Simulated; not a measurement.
An input (development build ahead of 0.2.0):

```yaml
crystal:
  lattice:
    - [0.0, 2.79927053, 2.79927053]
    - [2.79927053, 0.0, 2.79927053]
    - [2.79927053, 2.79927053, 0.0]
  atoms:
    - { symbol: Ca, position: [0, 0, 0] }
    - { symbol: S, position: [0.525, 0.5, 0.485] }
basis:
  precision: f64
  xc_grid: 2
kpoints:
  mp_grid: { grid: [1, 1, 1], shift: [0.5, 0.5, 0.5] }
hamiltonian:
  xc: pbe
  dispersion: none
  pseudopotentials: { kind: nc }
magnetization:
  spin_polarized: false
scf:
  lower_state_search: "off"
  max_iter: 200
  occupations: { method: fixed }
  convergence: { dr2_threshold: "1e-10 eV" }
output:
  eigenvalues: true
  active_space: { bands: [v7, v1], virtuals_per_pair: 30, interaction: periodic }
```

The input is rewritten from the run's settings.

**Question.** The run ended without a result. Why?

**Answer.** Active-space Hamiltonians are refused on norm-conserving files that carry a model core charge. The cure is PAW or all-electron datasets, or files without a model core.
